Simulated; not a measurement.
**ThAs (100): surface energy and levels**

Aim: for ThAs, cut the (100) surface, relax it and get its surface energy and levels.

Computed with an electronic-structure code (DFT PBE, scalar-relativistic, plane waves, PAW, unless a step's input says otherwise).

1 further run of the same task is left out (it didn't finish).

### 1 The structure to begin with

The structure is cubic, space group Fm-3m (No. 225). The conventional cell has a = 6.010 Å, b = 6.010 Å, c = 6.010 Å, α = 90.00°, β = 90.00°, γ = 90.00°. Th (site symmetry m-3m) has 6 As at 3.00 Å as nearest neighbours. As (site symmetry m-3m) has 6 Th at 3.00 Å as nearest neighbours.

As a file:

```xyz
2
Lattice="0.0000 3.0050 3.0050 3.0050 0.0000 3.0050 3.0050 3.0050 0.0000" Properties=species:S:1:pos:R:3 pbc="T T T"
Th    3.0050    3.0050    3.0050
As    0.0000    0.0000    0.0000
```

This cell was relaxed beforehand with the same method: volume 27.14 Å³/atom, gap on the mesh none (metal).

### 2 Bulk reference on the slab's mesh

Contents of input.yaml:

```yaml
crystal:
  lattice:
    - [4.2497113284, 0.0, 0.0]
    - [0.0, 4.2497113284, 0.0]
    - [2.1248556642, 2.1248556642, 3.0049996984]
  atoms:
    - { symbol: Th, position: [0.5, 0.5, 0.0] }
    - { symbol: As, position: [0.0, 0.0, 0.0] }
basis:
  ecutwfc: 420
kpoints:
  mp_grid: { grid: [8, 8, 12] }
hamiltonian:
  xc: pbe
scf:
  occupations: { method: gaussian, width: 0.1 }
output:
  forces: true
  stress: true
  eigenvalues: true
```

Command:

```
> dft run input.yaml --threads 2 --pin off --max-ram 4096MiB --backend cpu --events-out ev --progress --plain --runs-dir out
```

The program printed, shortened:

```text
Warning: crystal.symmetry: narrowed to the stabiliser of the k-point mesh — unitary ops 48 → 4; excluded 44 operations that carry a point of the 8×8×12 mesh (shift [0, 0, 0]) off the mesh (the run samples exactly the mesh kpoints.mp_grid names, as under crystal.symmetry.detect: false, and [...]
Warning: RAYON_NUM_THREADS=2 ignored (pool sized by the plan → 2); use --threads N
[...]
Pseudopotentials: kind: paw
Pseudopotential: Th, paw, valence charge 12, recommended cutoff 420 eV (normal), Th.paw
Pseudopotential: As, paw, valence charge 15, recommended cutoff 420 eV (normal), As.paw
Functional definition: PBE
[...]
Crystal: 2 atoms, lattice volume = 54.270 Å³
Basis set: ecut = 420 eV, 1067 PW (Γ), exchange–correlation on 60×60×60 points (8 copies of the dense FFT grid, shifted against one another)
Bands: 18, of which v1, the nominal top of the filled ones, is band 14 counted from 1 (13 counted from 0)
Symmetry: 4 space group operations
k-points: 222 of 768
[...]
SCF iter   1: F=—  HF=-18092.594035 eV  |F-HF|=—  |Δ(HF+E_count)|=         —  Δρ=1.26e-3  dr2=3.80e-4  ethr=1.77e-3  ⟨swp⟩=4.1  Hψ=15976  notcnv=0
[...]
SCF iter   6: F=-18092.594316 eV  HF=-18092.594316 eV  |F-HF|=8.49e-9  |Δ(HF+E_count)|=   4.25e-8  Δρ=6.84e-6  dr2=2.15e-8  ethr=3.70e-10  ⟨swp⟩=6.8  Hψ=18170  notcnv=0
[...]
SCF converged after 6 iterations
Free energy (F): -18092.594316 eV
[...]
E sigma→0 (E₀):  -18092.589922 eV
Entropy (-TS):   -0.008788 eV (-4.394 meV/atom)
Fermi energy:    13.638913 eV
[...]
--- Forces (eV/Å), atoms counted from 1 ---
  atom   1  Th     0.00000000     0.00000000     0.00000000
  atom   2  As    -0.00000000    -0.00000000     0.00000000
[...]
--- Stress (GPa, compression-positive) ---
        0.039836      -0.035483       0.023238
       -0.035483       0.039836       0.023238
        0.023238       0.023238       0.059293
  P = ⅓ Tr σ = 0.0463 GPa (0.463 kbar)
--- Band table (eV; the first three rows and the last of 222) ---
  k-point 0: bands = ["-26.2615", "-21.5456", "-21.5445", "-21.5274", "-21.5267", "-21.5263", "-4.0050", "-4.0000", "-3.9963", "2.0496", "12.0590", "12.0616", "12.0637", "13.7873", "13.7899", "13.7933", "14.6809", "14.9127"]
[...]
```

Run time: 4.4 s. Hardware: 2 threads of Arm Neoverse V2, shared host; peak memory 0.47 GiB.

Bulk reference and slab share their plane, in-plane mesh and smearing. Its energy with the smearing taken to zero: -9046.2950 eV/atom.

### 3 Cutting the (100) slab

Miller indices refer to the conventional cell of the relaxed bulk, Fm-3m (No. 225): a = 6.010 Å, b = 6.010 Å, c = 6.010 Å, α = 90.00°, β = 90.00°, γ = 90.00°.

Cut from the relaxed bulk: a (100) slab, 9.0 Å thick as cut, with 15 Å of vacuum; its outer planes are ThAs (top) and ThAs (bottom).

The slab as cut. Layers, bottom to top:

```tsv
plane	atoms per cell	height over the lowest (Å)
1	ThAs	0.00
2	ThAs	3.00
3	ThAs	6.01
4	ThAs	9.01
```

### 4 Single point on the unrelaxed (100) slab

A dipole layer in the vacuum cancels the field that periodic copies would set up if the slab's two faces differ.

Contents of input.yaml:

```yaml
crystal:
  lattice:
    - [4.2497113284, 0.0, 0.0]
    - [0.0, 4.2497113284, 0.0]
    - [0.0, 0.0, 24.0149990952]
  atoms:
    - { symbol: Th, position: [0.0, 0.0, 0.3123048213] }
    - { symbol: As, position: [0.5, 0.5, 0.3123048213] }
    - { symbol: Th, position: [0.5, 0.5, 0.4374349404] }
    - { symbol: As, position: [0.0, 0.0, 0.4374349404] }
    - { symbol: Th, position: [0.0, 0.0, 0.5625650596] }
    - { symbol: As, position: [0.5, 0.5, 0.5625650596] }
    - { symbol: Th, position: [0.5, 0.5, 0.6876951787] }
    - { symbol: As, position: [0.0, 0.0, 0.6876951787] }
basis:
  ecutwfc: 420
kpoints:
  mp_grid: { grid: [8, 8, 1] }
hamiltonian:
  xc: pbe
scf:
  occupations: { method: gaussian, width: 0.1 }
output:
  forces: true
  eigenvalues: true
efield:
  axis: 3
  dipole_correction: true
  ramp_width: 0.04
```

Command:

```
> dft run input.yaml --threads 2 --pin off --max-ram 4096MiB --backend cpu --events-out ev --progress --plain --runs-dir out
```

The program printed:

```text
Warning: RAYON_NUM_THREADS=2 ignored (pool sized by the plan → 2); use --threads N
Engine: dft, aarch64-unknown-linux-gnu
Pseudopotentials: kind: paw
Pseudopotential: Th, paw, valence charge 12, recommended cutoff 420 eV (normal), Th.paw
Pseudopotential: As, paw, valence charge 15, recommended cutoff 420 eV (normal), As.paw
Functional definition: PBE
  parameter kappa = 0.804
  parameter beta = 0.06672455060314922
  exchange = pbe_x(kappa = kappa, mu = beta*pi^2/3)
  correlation = pbe_c(beta = beta)
Crystal: 8 atoms, lattice volume = 433.712 Å³
Basis set: ecut = 420 eV, 8425 PW (Γ), exchange–correlation on 60×60×324 points (8 copies of the dense FFT grid, shifted against one another)
Bands: 65, of which v1, the nominal top of the filled ones, is band 54 counted from 1 (53 counted from 0)
Symmetry: 8 space group operations
k-points: 15 of 64
Non-local potential: Th, projectors of the file, l = 0: 3, l = 1: 2, l = 2: 2, l = 3: 3
Non-local potential: As, projectors of the file, l = 0: 2, l = 1: 2, l = 2: 3, l = 3: 1
PAW form: soft (Blöchl's): semilocal exchange-correlation on the pseudo side does not see the compensation charge
PAW one-centre angular grid: Th, 590 points (default); XC on 64 Gauss nodes
PAW one-centre angular grid: As, 590 points (default); XC on 64 Gauss nodes
Initial density: superposition of atomic densities (neutral atoms: chi_scale 0, normalization atom), corrected by the library's trained network
Initial wavefunctions: pseudopotential atomic-orbital guess
Functional: x = pbe(κ = 0.804, μ = 0.2195149727645171), c = pbe(β = 0.06672455060314922)
SCF iter   1: F=—  HF=-72368.261148 eV  |F-HF|=—  |Δ(HF+E_count)|=         —  Δρ=1.55e-3  dr2=2.95e-2  ethr=1.77e-3  p=0.000 e·Å  D=1.16e-13 V/Å  ΔV_dip=-0.00 eV  dr2_dipole=3.51e-7  V_vac-E_F(+/−)=2.87/2.88 eV  ⟨swp⟩=8.3  Hψ=4136  notcnv=0
efield: sawtooth ramp at fractional position 0.9800 (placed from the atoms, in the widest stretch of the axis that holds none; the zero of the levels goes with the place), width 0.0400; the density the first Hamiltonian is built on has a dipole p = 0.000 e·Å; the dipole correction subtracts the counter field D = 1.16e-13 V/Å, which shifts the + side's vacuum level by -0.00 eV against the − side's; the planar-averaged density in the ramp window peaks in size at 9.5e-5 e/Å³
preconditioner: auto → LDOS  [metal: Δε(μ)=0.049 eV  Ē_g=10.776 eV  σ=0.100 eV  W_gap=0.27  n_scr=88 (ndim 8)  ℏωp=13.8 eV  f_vac=0.455  D(μ)=6.52/eV (n_scr^D=32)  β→1.0]
SCF iter   2: F=—  HF=-72368.254805 eV  |F-HF|=—  |Δ(HF+E_count)|=   6.34e-3  Δρ=7.96e-4  dr2=1.06e-2  ethr=2.73e-5  p=-0.000 e·Å  D=-9.55e-5 V/Å  ΔV_dip=0.00 eV  dr2_dipole=1.97e-6  V_vac-E_F(+/−)=2.49/2.49 eV  ⟨swp⟩=2.9  Hψ=2069  notcnv=0  defer=38
SCF iter   3: F=—  HF=-72368.254147 eV  |F-HF|=—  |Δ(HF+E_count)|=   6.58e-4  Δρ=2.59e-4  dr2=8.65e-4  ethr=9.84e-6  p=-0.000 e·Å  D=-3.54e-5 V/Å  ΔV_dip=0.00 eV  dr2_dipole=4.72e-8  V_vac-E_F(+/−)=2.53/2.53 eV  ⟨swp⟩=2.0  Hψ=1375  notcnv=0  defer=38
SCF iter   4: F=—  HF=-72368.254068 eV  |F-HF|=—  |Δ(HF+E_count)|=   7.86e-5  Δρ=9.34e-5  dr2=9.33e-5  ethr=8.01e-7  p=-0.000 e·Å  D=-6.31e-7 V/Å  ΔV_dip=0.00 eV  dr2_dipole=9.75e-9  V_vac-E_F(+/−)=2.51/2.51 eV  ⟨swp⟩=2.0  Hψ=1374  notcnv=0  defer=38
SCF iter   5: F=—  HF=-72368.254194 eV  |F-HF|=—  |Δ(HF+E_count)|=   1.25e-4  Δρ=2.63e-5  dr2=9.46e-6  ethr=8.64e-8  p=0.000 e·Å  D=5.14e-7 V/Å  ΔV_dip=-0.00 eV  dr2_dipole=4.68e-9  V_vac-E_F(+/−)=2.50/2.50 eV  ⟨swp⟩=2.1  Hψ=1427  notcnv=0  defer=25
SCF iter   6: F=—  HF=-72368.254194 eV  |F-HF|=—  |Δ(HF+E_count)|=   6.14e-7  Δρ=7.29e-6  dr2=3.52e-7  ethr=8.76e-9  p=0.000 e·Å  D=1.88e-6 V/Å  ΔV_dip=-0.00 eV  dr2_dipole=2.96e-10  V_vac-E_F(+/−)=2.50/2.50 eV  ⟨swp⟩=2.3  Hψ=1390  notcnv=0  defer=20
SCF iter   7: F=-72368.254194 eV  HF=-72368.254194 eV  |F-HF|=1.02e-8  |Δ(HF+E_count)|=   1.23e-7  Δρ=2.41e-6  dr2=4.57e-8  ethr=9.26e-11  p=0.000 e·Å  D=4.78e-7 V/Å  ΔV_dip=-0.00 eV  dr2_dipole=5.71e-11  V_vac-E_F(+/−)=2.50/2.50 eV  ⟨swp⟩=22.1  Hψ=5818  notcnv=0
SCF 1 converged in 7 iterations: F = -72368.254194 eV  dr2 = 4.57e-8
SCF converged after 7 iterations
Free energy (F): -72368.254194 eV
Harris-Foulkes:  -72368.254194 eV  (|F-HF|=1.02e-8)
Internal energy: -72368.221853 eV  (E = F + TS)
E sigma→0 (E₀):  -72368.238024 eV
Entropy (-TS):   -0.032342 eV (-4.043 meV/atom)
Fermi energy:    5.660060 eV
Dipole field:    D = 0.000007 V/Å  (p = 0.000018 e·Å, saw-weighted, corrected)
Work function:   Φ+ = 2.5018 eV   Φ− = 2.5020 eV
Levels:          The Fermi level and band energies are counted from a zero that moves with the ramp; work functions are not
--- Per-component energies (eV) ---
  E_band       = -1709.336250
  E_kinetic    = 1309.835275
  E_local      = -69764.391731  (includes V_loc(G=0)·N_el)
  E_nonlocal   = -2046.658620
  E_hartree    = 34538.718123
  E_xc         = -1870.343648
  E_vxc        = -1024.758224  (∫ρ·V_xc dr)
  E_paw        = -55537.365083  (= ΣΔE_a)
  E_vpaw       = 739.239461  (= ΣTr[D̂ρ^β])
  E_aug_tail   = 0.000030  (compensation charges beyond the density's cutoff)
  E_efield     = 0.000000  (sawtooth field / dipole correction)
  E_vefield    = 0.000000  (∫n·V_field dr)
  E_ewald      = 21001.983801
  E_smearing   = -0.032342  (= −TS)
  E_closure    = 0.000000  (closes the sum)
  Σ components = -72368.254194   (vs F -72368.254194, Δ=0.00e0)
--- Forces (eV/Å), atoms counted from 1 ---
  atom   1  Th    -0.00000000     0.00000000     1.28325923
  atom   2  As    -0.00000000     0.00000000    -0.87429368
  atom   3  Th     0.00000000     0.00000000     0.17185954
  atom   4  As     0.00000000     0.00000000    -0.45189414
  atom   5  Th    -0.00000000     0.00000000    -0.17185675
  atom   6  As     0.00000000     0.00000000     0.45189378
  atom   7  Th     0.00000000     0.00000000    -1.28326419
  atom   8  As     0.00000000     0.00000000     0.87428482
  max |Σ_I F_I| component: 1.14e-5 eV/Å
--- Band table (eV; the first three rows and the last of 15) ---
  k-point 0: bands = ["-34.7143", "-34.7143", "-34.2612", "-34.2442", "-29.6349", "-29.6327", "-29.6263", "-29.6261", "-29.6143", "-29.6143", "-29.6138", "-29.6138", "-29.6082", "-29.6080", "-29.4816", "-29.4816", "-29.4619", "-29.4619", "-29.4619", "-29.4619", "-29.4527", "-29.4527", "-29.4341", "-29.4341", "-12.8465", "-12.8416", "-12.4743", "-12.4743", "-12.4715", "-12.4715", "-12.4464", "-12.1675", "-12.1675", "-12.1615", "-12.0541", "-12.0541", "-5.7658", "-5.3552", "-5.2905", "-5.1400", "2.2604", "2.3206", "3.3289", "3.4006", "3.8630", "3.8682", "3.8682", "3.8928", "3.8928", "4.0741", "4.0741", "4.1154", "4.1154", "4.2049", "4.7488", "5.3926", "5.9009", "6.1054", "6.1054", "6.2659", "6.6536", "6.8005", "6.8005", "6.9078", "6.9522"]
  k-point 1: bands = ["-34.7129", "-34.7129", "-34.2591", "-34.2434", "-29.6349", "-29.6330", "-29.6264", "-29.6262", "-29.6143", "-29.6143", "-29.6139", "-29.6139", "-29.6081", "-29.6079", "-29.4818", "-29.4817", "-29.4619", "-29.4619", "-29.4619", "-29.4619", "-29.4528", "-29.4528", "-29.4340", "-29.4340", "-12.8439", "-12.8390", "-12.5813", "-12.5495", "-12.4632", "-12.4609", "-12.4127", "-12.2657", "-12.1546", "-12.1172", "-12.1077", "-12.0491", "-5.5952", "-5.2130", "-5.1383", "-4.9945", "2.1274", "2.1963", "3.0989", "3.2125", "3.3356", "3.3613", "3.4990", "3.5528", "3.5787", "3.5830", "3.7744", "3.7804", "4.4949", "4.7034", "5.1083", "5.6496", "5.8803", "5.9873", "6.1441", "6.3417", "6.6026", "6.7812", "6.8527", "7.0264", "7.0272"]
  k-point 2: bands = ["-34.7095", "-34.7095", "-34.2538", "-34.2418", "-29.6351", "-29.6336", "-29.6267", "-29.6265", "-29.6143", "-29.6142", "-29.6140", "-29.6139", "-29.6079", "-29.6078", "-29.4821", "-29.4821", "-29.4620", "-29.4620", "-29.4619", "-29.4619", "-29.4531", "-29.4531", "-29.4338", "-29.4338", "-12.8584", "-12.8290", "-12.7490", "-12.7146", "-12.4541", "-12.4362", "-12.4350", "-12.3982", "-12.1830", "-12.1212", "-12.1114", "-12.0392", "-5.1671", "-4.8687", "-4.7482", "-4.6303", "1.6326", "1.6982", "2.2344", "2.3502", "2.7955", "2.8391", "2.9587", "2.9911", "3.1709", "3.1790", "3.1907", "3.3359", "5.2475", "5.4130", "5.6093", "5.8927", "6.0572", "6.2197", "6.2781", "6.5058", "6.6045", "6.7872", "6.9187", "6.9748", "6.9799"]
  k-point 14: bands = ["-34.6978", "-34.6978", "-34.2358", "-34.2358", "-29.6346", "-29.6346", "-29.6230", "-29.6230", "-29.6145", "-29.6145", "-29.6139", "-29.6139", "-29.6070", "-29.6070", "-29.4822", "-29.4822", "-29.4620", "-29.4620", "-29.4620", "-29.4620", "-29.4499", "-29.4499", "-29.4330", "-29.4330", "-12.7672", "-12.7672", "-12.7579", "-12.7579", "-12.7452", "-12.7452", "-12.4725", "-12.4725", "-12.3075", "-12.3075", "-12.2788", "-12.2788", "-5.2887", "-5.2887", "-4.9472", "-4.9472", "2.6178", "2.6178", "3.2878", "3.2878", "3.3403", "3.3403", "3.4635", "3.4635", "3.7946", "3.7946", "3.9727", "3.9727", "4.5269", "4.5269", "5.4559", "5.4559", "6.3595", "6.3595", "6.8127", "6.8127", "6.9997", "6.9997", "7.0643", "7.0643", "7.0769"]
```

It took 18 s on 2 threads of Arm Neoverse V2, shared host; peak memory 0.78 GiB.

Read from this run: work function 2.50 eV.

Plane-averaged electrostatic potential energy of an electron across the slab, counted from the Fermi level:

z (Å), V (eV) and a bar:
```
     1.78       2.50 ##############################
     2.08       2.50 ##############################
     2.67       2.50 ##############################
     2.96       2.50 ##############################
     3.56       2.50 ##############################
     3.85       2.49 ##############################
     4.15       2.48 ##############################
     4.74       2.42 ##############################
     5.04       2.34 ##############################
     5.63       1.85 #############################
     5.93       1.19 ############################
     6.23      -0.16 #########################
     6.82      -8.65 ###########
     7.12     -13.45 ###
     7.71     -14.82 
     8.00     -11.70 ######
     8.60      -1.21 ########################
     8.89       0.54 ###########################
     9.19       0.29 ##########################
     9.78      -7.59 #############
    10.08     -12.91 ####
    10.67     -15.06 
    10.97     -12.33 #####
    11.27      -6.72 ##############
    11.86       0.38 ##########################
    12.16       0.38 ##########################
    12.75      -6.72 ##############
    13.05     -12.33 #####
    13.34     -15.06 
    13.93     -12.91 ####
    14.23      -7.59 #############
    14.82       0.28 ##########################
    15.12       0.54 ###########################
    15.42      -1.21 ########################
    16.01     -11.70 ######
    16.31     -14.82 
    16.90     -13.45 ###
    17.20      -8.65 ###########
    17.79      -0.16 #########################
    18.09       1.19 ############################
    18.38       1.85 #############################
    18.97       2.34 ##############################
    19.27       2.42 ##############################
    19.86       2.48 ##############################
    20.16       2.49 ##############################
    20.46       2.50 ##############################
    21.05       2.50 ##############################
    21.35       2.50 ##############################
    21.94       2.50 ##############################
    22.24       2.50 ##############################
```

### 5 Variant: dr2_threshold 1.0e-09

input.yaml: that of step 4 with these lines changed.

```diff
@@ -22,2 +22,3 @@
   occupations: { method: gaussian, width: 0.1 }
+  convergence: { dr2_threshold: 1.0e-09 }
 output:
```

Command:

```
> dft run input.yaml --threads 2 --pin off --max-ram 4096MiB --backend cpu --events-out ev --progress --plain --runs-dir out
```

The program printed, shortened:

```text
Warning: RAYON_NUM_THREADS=2 ignored (pool sized by the plan → 2); use --threads N
[...]
Pseudopotentials: kind: paw
Pseudopotential: Th, paw, valence charge 12, recommended cutoff 420 eV (normal), Th.paw
Pseudopotential: As, paw, valence charge 15, recommended cutoff 420 eV (normal), As.paw
Functional definition: PBE
[...]
Crystal: 8 atoms, lattice volume = 433.712 Å³
Basis set: ecut = 420 eV, 8425 PW (Γ), exchange–correlation on 60×60×324 points (8 copies of the dense FFT grid, shifted against one another)
Bands: 65, of which v1, the nominal top of the filled ones, is band 54 counted from 1 (53 counted from 0)
Symmetry: 8 space group operations
k-points: 15 of 64
[...]
SCF iter   1: F=—  HF=-72368.261148 eV  |F-HF|=—  |Δ(HF+E_count)|=         —  Δρ=1.55e-3  dr2=2.95e-2  ethr=1.77e-3  p=0.000 e·Å  D=1.16e-13 V/Å  ΔV_dip=-0.00 eV  dr2_dipole=3.51e-7  V_vac-E_F(+/−)=2.87/2.88 eV  ⟨swp⟩=8.3  Hψ=4136  notcnv=0
[...]
SCF converged after 9 iterations
Free energy (F): -72368.254194 eV
[...]
E sigma→0 (E₀):  -72368.238024 eV
Entropy (-TS):   -0.032341 eV (-4.043 meV/atom)
Fermi energy:    5.660161 eV
Dipole field:    D = -0.000001 V/Å  (p = -0.000003 e·Å, saw-weighted, corrected)
Work function:   Φ+ = 2.5020 eV   Φ− = 2.5020 eV
Levels:          The Fermi level and band energies are counted from a zero that moves with the ramp; work functions are not
[...]
--- Forces (eV/Å), atoms counted from 1 ---
  atom   1  Th    -0.00000000     0.00000000     1.28321986
  atom   2  As    -0.00000000     0.00000000    -0.87434338
  atom   3  Th     0.00000000     0.00000000     0.17190915
  atom   4  As     0.00000000     0.00000000    -0.45184688
  atom   5  Th    -0.00000000     0.00000000    -0.17190789
  atom   6  As    -0.00000000     0.00000000     0.45184722
  atom   7  Th     0.00000000     0.00000000    -1.28322083
  atom   8  As     0.00000000     0.00000000     0.87434243
[...]
--- Band table (eV; the first three rows and the last of 15) ---
[...]
```

Run time: 20 s. Hardware: 2 threads of Arm Neoverse V2, shared host; peak memory 0.78 GiB.

```tsv
run	ending	energy change	gap (eV)	force (eV/Å)	cycles	time
step 4	converged	0	0.00	1.28	7	18 s
variant	converged	0.0 meV/atom	0.00	1.28	9	20 s
```

The changed convergence setting doesn't alter the result here (within 0.5 meV/atom). Cost: 9 SCF cycles against 7.

(Continued in part 2 of 2.)
